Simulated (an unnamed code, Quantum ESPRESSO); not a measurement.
# LiCl(001): dielectric constant from slabs in a field, part 2 of 7

How well do thin films like LiCl(001), 5 layers screen a field, with the ions clamped and free?

Quantum ESPRESSO 7.5; plane-wave DFT, PBEsol, GBRV ultrasoft pseudopotentials; geometry by the unnamed code with PAW datasets.

So far. Step 2 (Geometry from the unnamed code, 5 layers): The relaxation lowers the energy by 6 meV an atom.

### 3. SCF with pw.x, 5 layers: no field

The slab without a field is the reference for all differences.

Level of this step: plane-wave DFT, PBEsol, GBRV ultrasoft pseudopotentials (Quantum ESPRESSO 7.5).

The input, n5.f0.in:

```
&control
  prefix = 'n5.f0'
  outdir = './out'
  pseudo_dir = './pseudo'
  calculation = 'scf'
  tprnfor = .true.
  tefield = .true.
  dipfield = .true.
/
&system
  ibrav = 0
  nat = 10
  ntyp = 2
  ecutwfc = 40
  ecutrho = 200
  occupations = 'fixed'
  edir = 3
  emaxpos = 0.97
  eopreg = 0.04
  eamp = 0.0
/
&electrons
  conv_thr = 1e-10
  mixing_beta = 0.5
  electron_maxstep = 120
/
ATOMIC_SPECIES
  Li  6.9400  li_pbesol_v1.4.uspp.F.UPF
  Cl  35.4500  cl_pbesol_v1.4.uspp.F.UPF
CELL_PARAMETERS angstrom
  3.64159992310000 0.00000000000000 0.00000000000000
  0.00000000000000 3.64159992310000 0.00000000000000
  0.00000000000000 0.00000000000000 26.30000000000000
ATOMIC_POSITIONS crystal
  Li  0.000000000000 0.000000000000 0.309494161019
  Cl  0.500000000000 0.500000000000 0.302332766169
  Li  0.500000000000 0.500000000000 0.399846372472
  Cl  -0.000000000000 0.000000000000 0.402359854742
  Li  -0.000000000000 0.000000000000 0.499999999836
  Cl  0.500000000000 0.500000000000 0.499999998092
  Li  0.500000000000 0.500000000000 0.600153628356
  Cl  -0.000000000000 0.000000000000 0.597640145242
  Li  0.000000000000 0.000000000000 0.690505840486
  Cl  0.500000000000 0.500000000000 0.697667233587
K_POINTS automatic
  6 6 1 0 0 0
```

The run is started by

```bash
$ OMP_NUM_THREADS=1 mpirun -n 8 pw.x -nk 2 -in n5.f0.in > n5.f0.out
```

The log of the run:

```text
Program PWSCF v.7.5 starts
[citation notice left out]

     Parallel version (MPI & OpenMP), running on       8 processor cores
     Number of MPI processes:                 8
     Threads/MPI process:                     1

     MPI processes distributed on     1 nodes
[...]
Current dimensions of program PWSCF are:
     Max number of different atomic species (ntypx) = 10
     Max number of k-points (npk) =  40000
     Max angular momentum in pseudopotentials (lmaxx) =  4
     Presently no symmetry can be used with electric field

     K-points division:     npool     =       2
     R & G space division:  proc/nbgrp/npool/nimage =       4
     Subspace diagonalization in iterative solution of the eigenvalue problem:
     a serial algorithm will be used

     Parallelization info
     --------------------
     sticks:   dense  smooth     PW     G-vecs:    dense   smooth      PW
     Min         187     148     45                28083    20070    3368
     Max         188     149     47                28118    20109    3383
     Sum         749     593    185               112371    80329   13495

     Using Slab Decomposition

     bravais-lattice index     =            0
     lattice parameter (alat)  =       6.8816  a.u.
     unit-cell volume          =    2353.6225 (a.u.)^3
     number of atoms/cell      =           10
     number of atomic types    =            2
     number of electrons       =        50.00
     number of Kohn-Sham states=           25
     kinetic-energy cutoff     =      40.0000  Ry
     charge density cutoff     =     200.0000  Ry
     scf convergence threshold =      1.0E-10
     mixing beta               =       0.5000
     number of iterations used =            8  plain     mixing
     Exchange-correlation= SLA  PW   PSX  PSC
                           (   1   4  10   8   0   0   0)

     celldm(1)=   6.881627  celldm(2)=   0.000000  celldm(3)=   0.000000
     celldm(4)=   0.000000  celldm(5)=   0.000000  celldm(6)=   0.000000

     crystal axes: (cart. coord. in units of alat)
               a(1) = (   1.000000   0.000000   0.000000 )
               a(2) = (   0.000000   1.000000   0.000000 )
               a(3) = (   0.000000   0.000000   7.222100 )

     reciprocal axes: (cart. coord. in units 2 pi/alat)
               b(1) = (  1.000000  0.000000  0.000000 )
               b(2) = (  0.000000  1.000000  0.000000 )
               b(3) = (  0.000000  0.000000  0.138464 )

     PseudoPot. # 1 for Li read from file:
     ./pseudo/li_pbesol_v1.4.uspp.F.UPF
     Pseudo is Ultrasoft, Zval =  3.0
     Generated by new atomic code, or converted to UPF format
     Using radial grid of  751 points,  5 beta functions with:
                l(1) =   0
                l(2) =   0
                l(3) =   0
                l(4) =   1
                l(5) =   1
     Q(r) pseudized with 10 coefficients,  rinner =    1.150   1.150   1.150

     PseudoPot. # 2 for Cl read from file:
     ./pseudo/cl_pbesol_v1.4.uspp.F.UPF
     Pseudo is Ultrasoft + core correction, Zval =  7.0
     Generated by new atomic code, or converted to UPF format
     Using radial grid of  909 points,  6 beta functions with:
                l(1) =   0
                l(2) =   0
                l(3) =   1
                l(4) =   1
                l(5) =   2
                l(6) =   2
     Q(r) pseudized with  8 coefficients,  rinner =    1.300   1.300   1.300
                                                       1.300   1.300

     atomic species   valence    mass     pseudopotential
     Li                3.00     6.94000     Li( 1.00)
     Cl                7.00    35.45000     Cl( 1.00)

     No symmetry found

   Cartesian axes

     site n.     atom                  positions (alat units)
         1        Li     tau(   1) = (   0.0000000   0.0000000   2.2351979  )
         2        Cl     tau(   2) = (   0.5000000   0.5000000   2.1834776  )
         3        Li     tau(   3) = (   0.5000000   0.5000000   2.8877306  )
         4        Cl     tau(   4) = (   0.0000000   0.0000000   2.9058832  )
         5        Li     tau(   5) = (   0.0000000   0.0000000   3.6110502  )
         6        Cl     tau(   6) = (   0.5000000   0.5000000   3.6110502  )
         7        Li     tau(   7) = (   0.5000000   0.5000000   4.3343697  )
         8        Cl     tau(   8) = (   0.0000000   0.0000000   4.3162171  )
         9        Li     tau(   9) = (   0.0000000   0.0000000   4.9869025  )
        10        Cl     tau(  10) = (   0.5000000   0.5000000   5.0386228  )

     number of k points=    20
                       cart. coord. in units 2pi/alat
        k(    1) = (   0.0000000   0.0000000   0.0000000), wk =   0.0555556
        k(    2) = (   0.0000000   0.1666667   0.0000000), wk =   0.1111111
        k(    3) = (   0.0000000   0.3333333   0.0000000), wk =   0.1111111
        k(    4) = (   0.0000000  -0.5000000   0.0000000), wk =   0.0555556
        k(    5) = (   0.1666667   0.0000000   0.0000000), wk =   0.1111111
        k(    6) = (   0.1666667   0.1666667   0.0000000), wk =   0.1111111
        k(    7) = (   0.1666667   0.3333333   0.0000000), wk =   0.1111111
        k(    8) = (   0.1666667  -0.5000000   0.0000000), wk =   0.1111111
        k(    9) = (   0.1666667  -0.3333333   0.0000000), wk =   0.1111111
        k(   10) = (   0.1666667  -0.1666667   0.0000000), wk =   0.1111111
[...]
k(   20) = (  -0.5000000  -0.5000000   0.0000000), wk =   0.0555556

     Dense  grid:   112371 G-vectors     FFT dimensions: (  32,  32, 225)

     Smooth grid:    80329 G-vectors     FFT dimensions: (  27,  27, 216)

     Initial potential from superposition of free atoms

     starting charge      47.7459, renormalised to      50.0000

     negative rho (up, down):  8.212E-02 0.000E+00

     Adding external electric field

     Computed dipole along edir(3) :
        Dipole               -0.0000 Ry au,         -0.0000 Debye
        Dipole field         -0.0000 Ry au,

        Potential amp.        0.0000 Ry
        Total length         47.7118 bohr

     Starting wfcs are   45 randomized atomic wfcs

     Self-consistent Calculation

     iteration #  1     ecut=    40.00 Ry     beta= 0.50
     Davidson diagonalization with overlap
     ethr =  1.00E-02,  avg # of iterations =  1.0

     Threshold (ethr) on eigenvalues was too large:
[...]
iteration #  3     ecut=    40.00 Ry     beta= 0.50
[...]
negative rho (up, down):  7.602E-02 0.000E+00

[...]
Dipole                0.0001 Ry au,          0.0003 Debye
[...]
total energy              =    -239.19266296 Ry
     estimated scf accuracy    <       0.00072057 Ry

     iteration #  4     ecut=    40.00 Ry     beta= 0.50
[...]
negative rho (up, down):  7.597E-02 0.000E+00

[...]
Dipole               -0.0000 Ry au,         -0.0000 Debye
[...]
total energy              =    -239.19304579 Ry
     estimated scf accuracy    <       0.00010558 Ry

     iteration #  5     ecut=    40.00 Ry     beta= 0.50
[...]
negative rho (up, down):  7.586E-02 0.000E+00

[...]
Dipole                0.0000 Ry au,          0.0001 Debye
[...]
total energy              =    -239.19310346 Ry
     estimated scf accuracy    <       0.00006926 Ry

     iteration #  6     ecut=    40.00 Ry     beta= 0.50
[...]
negative rho (up, down):  7.576E-02 0.000E+00

[...]
Dipole                0.0000 Ry au,          0.0000 Debye
[...]
total energy              =    -239.19312449 Ry
     estimated scf accuracy    <       0.00000295 Ry

     iteration #  7     ecut=    40.00 Ry     beta= 0.50
[...]
negative rho (up, down):  7.572E-02 0.000E+00

[...]
Dipole               -0.0000 Ry au,         -0.0000 Debye
[...]
total energy              =    -239.19312757 Ry
     estimated scf accuracy    <       0.00000013 Ry

     iteration #  8     ecut=    40.00 Ry     beta= 0.50
[...]
negative rho (up, down):  7.570E-02 0.000E+00

[...]
Dipole                0.0000 Ry au,          0.0000 Debye
[...]
total energy              =    -239.19312758 Ry
     estimated scf accuracy    <       0.00000029 Ry

     iteration #  9     ecut=    40.00 Ry     beta= 0.50
[...]
negative rho (up, down):  7.568E-02 0.000E+00

[...]
Dipole               -0.0000 Ry au,         -0.0000 Debye
[...]
total energy              =    -239.19312766 Ry
     estimated scf accuracy    <          5.6E-09 Ry

     iteration # 10     ecut=    40.00 Ry     beta= 0.50
[...]
negative rho (up, down):  7.568E-02 0.000E+00

[...]
Dipole                0.0000 Ry au,          0.0000 Debye
[...]
total energy              =    -239.19312767 Ry
     estimated scf accuracy    <          7.7E-10 Ry

     iteration # 11     ecut=    40.00 Ry     beta= 0.50
[...]
negative rho (up, down):  7.568E-02 0.000E+00

[...]
Dipole                0.0000 Ry au,          0.0000 Debye
[...]
total energy              =    -239.19312767 Ry
     estimated scf accuracy    <          5.4E-10 Ry

     iteration # 12     ecut=    40.00 Ry     beta= 0.50
[...]
negative rho (up, down):  7.568E-02 0.000E+00

[...]
Dipole               -0.0000 Ry au,         -0.0000 Debye
[...]
End of self-consistent calculation

          k = 0.0000 0.0000 0.0000 (  9997 PWs)   bands (ev):

   -45.8536 -45.8536 -45.7410 -45.7410 -45.7061 -16.1882 -16.0376 -15.6506
   -15.4681 -15.4089  -5.5808  -5.0166  -4.0901  -3.9099  -3.9099  -3.7004
    -3.7004  -3.4588  -3.2775  -3.2775  -3.0496  -3.0496  -3.0320  -2.9191
    -2.9191

          k = 0.0000 0.1667 0.0000 ( 10016 PWs)   bands (ev):

   -45.8534 -45.8534 -45.7408 -45.7408 -45.7058 -16.1083 -15.9776 -15.6119
   -15.4367 -15.3958  -5.4445  -5.0477  -4.5092  -4.2802  -3.8781  -3.7909
    -3.7808  -3.6019  -3.4746  -3.4255  -3.2028  -3.0846  -3.0007  -3.0003
    -2.8994

          k = 0.0000 0.3333 0.0000 ( 10016 PWs)   bands (ev):

   -45.8529 -45.8529 -45.7403 -45.7403 -45.7054 -15.9157 -15.8482 -15.5587
   -15.3774 -15.3705  -5.3814  -5.3466  -4.9802  -4.9596  -4.4310  -4.3371
    -3.8215  -3.4957  -3.3897  -3.3780  -3.2338  -3.1469  -3.0612  -2.9125
    -2.8885

          k = 0.0000-0.5000 0.0000 ( 10050 PWs)   bands (ev):

   -45.8527 -45.8527 -45.7401 -45.7401 -45.7051 -15.7772 -15.7756 -15.5789
   -15.3508 -15.3508  -5.5971  -5.5484  -5.2602  -5.1406  -4.8233  -4.0095
    -3.9357  -3.4684  -3.4355  -3.2552  -3.2431  -3.1334  -3.0728  -2.8824
    -2.8820

          k = 0.1667 0.0000 0.0000 ( 10016 PWs)   bands (ev):

   -45.8534 -45.8534 -45.7408 -45.7408 -45.7058 -16.1083 -15.9776 -15.6119
   -15.4367 -15.3958  -5.4445  -5.0477  -4.5092  -4.2802  -3.8781  -3.7909
    -3.7808  -3.6019  -3.4746  -3.4255  -3.2028  -3.0846  -3.0007  -3.0003
    -2.8994

          k = 0.1667 0.1667 0.0000 ( 10006 PWs)   bands (ev):

   -45.8532 -45.8532 -45.7406 -45.7405 -45.7056 -16.0305 -15.9180 -15.5724
   -15.4001 -15.3725  -5.3040  -4.9978  -4.5265  -4.4503  -4.2008  -4.1457
    -3.7296  -3.7012  -3.6811  -3.5036  -3.4434  -3.2539  -3.2375  -3.0246
    -2.9772

[...]
highest occupied level (ev):    -2.8820

!    total energy              =    -239.19312767 Ry
     estimated scf accuracy    <          2.2E-11 Ry

     The total energy is the sum of the following terms:
     one-electron contribution =   -1525.32273249 Ry
     hartree contribution      =     766.10950665 Ry
     xc contribution           =     -63.58857922 Ry
     ewald contribution        =     583.60867739 Ry
     electric field correction =       0.00000000 Ry

     convergence has been achieved in  12 iterations

     negative rho (up, down):  7.568E-02 0.000E+00

     Forces acting on atoms (cartesian axes, Ry/au):

     atom    1 type  1   force =     0.00000001    0.00000004    0.00095504
     atom    2 type  2   force =    -0.00000000    0.00000003    0.00406665
     atom    3 type  1   force =    -0.00000008    0.00000001   -0.00009287
     atom    4 type  2   force =     0.00000005    0.00000007    0.00024246
     atom    5 type  1   force =     0.00000007    0.00000002   -0.00000005
     atom    6 type  2   force =    -0.00000005    0.00000004    0.00000000
     atom    7 type  1   force =    -0.00000002    0.00000009    0.00009277
     atom    8 type  2   force =     0.00000004   -0.00000009   -0.00024264
     atom    9 type  1   force =     0.00000001   -0.00000020   -0.00095489
     atom   10 type  2   force =    -0.00000003   -0.00000001   -0.00406647

     Total force =     0.005919     Total SCF correction =     0.000008

[...]
=------------------------------------------------------------------------------=
   JOB DONE.
=------------------------------------------------------------------------------=
```

This step gave:

```
free energy                    : -3254.3883 eV
dipole along the normal        : 0 e·Å
valence top, on the run's zero : -2.882 eV
```

The run needed 12 iterations to bring the estimated error under 1e-10 Ry; the largest force on any atom, held or free, is 0.10 eV/Å.

### 4. Electrostatic potential, 5 layers

plot_num = 11 writes the bare and Hartree potential. It leaves out exchange and correlation, which fade slowly, so it flattens close to the surface.

The input, n5.f0.pot.in:

```
&inputpp
  prefix = 'n5.f0'
  outdir = './out'
  filplot = 'n5.f0.pot.dat'
  plot_num = 11
/
```

The run is started by

```bash
$ OMP_NUM_THREADS=1 mpirun -n 8 pp.x -in n5.f0.pot.in > n5.f0.pot.out
```

The log of the run:

```text
[banner, memory and clock lines left out]
Program POST-PROC v.7.5 starts

          URL

     ./out/n5.f0.save/

     IMPORTANT: XC functional enforced from input :
     Exchange-correlation= PBESOL
                           (   1   4  10   8   0   0   0)
     Any further DFT definition will be discarded
     Please, verify this is what you really want

     negative rho (up, down):  7.568E-02 0.000E+00

     Adding external electric field

     Computed dipole along edir(3) :
        Dipole               -0.0000 Ry au,         -0.0000 Debye
        Dipole field         -0.0000 Ry au,

        Potential amp.        0.0000 Ry
        Total length         47.7118 bohr

     Calling punch_plot, plot_num =  11

     Adding external electric field

     Computed dipole along edir(3) :
        Dipole               -0.0000 Ry au,         -0.0000 Debye
        Dipole field         -0.0000 Ry au,

        Potential amp.        0.0000 Ry
        Total length         47.7118 bohr

     Writing data to file  n5.f0.pot.dat
     Message from routine chdens:
     namelist plot not found or invalid, exiting
```

This step gave:

- slope of the potential above: 4.10e-5 eV/Å
- upper vacuum line continued to the top atoms, over the valence top: 7.103 eV
- slope of the potential below: -9.27e-6 eV/Å
- lower vacuum line continued to the bottom atoms, over the valence top: 7.103 eV
- vacuum level at the upper face over the valence top of the mesh: 7.103 eV
- vacuum level at the lower face over the valence top of the mesh: 7.103 eV

The potential energy, planar mean oscillates, so the rows of the table below give means over windows of 2.57 Å about each position, cut where the curve ends. Its maxima inside the range that stand out by 2 % of the span (Å: eV): 9.2: 5.43, 11.8: 5.69, 14.5: 5.69, 17.1: 5.43. Its minima: 7.9: -9.70, 10.5: -9.84, 13.2: -9.71, 15.8: -9.84, 18.4: -9.70.

Electrostatic potential energy of an electron, with the sawtooth; zero at the highest filled level of the SCF mesh. Table of potential energy, planar mean by z; means over each step:

z (Å), potential energy, planar mean (eV) and a bar from the least value:
```
     1.28       7.10 ##############################
     3.85       7.10 ##############################
     6.42       5.11 ######################
     8.99      -0.27 
    11.56      -0.24 
    14.13      -0.22 #
    16.70      -0.34 
    19.27       1.55 ########
    21.84       7.10 ##############################
    24.41       7.10 ##############################
```

The vacuum is flat to 0.1 meV/Å, so its level is well defined. Inside the slab the curve depends on the local part of the pseudopotentials; only the vacuum level has a meaning of its own.

[end of part 2 of 7]

[Logs are printed without paths, hosts, clocks, repeated set-up lines and the standing remarks that a program may print on its own settings, such as how far it seeks lower states.]

[Hosts, paths, dates, database ids (printed as entryN), source tags and the programs' standing remarks are cut or masked in the printed files.]

[Maps of the electrostatic potential energy from the unnamed code leave out the sawtooth potential of an applied field or a dipole correction, so their vacuum need not be flat; planar profiles and work functions include it.]
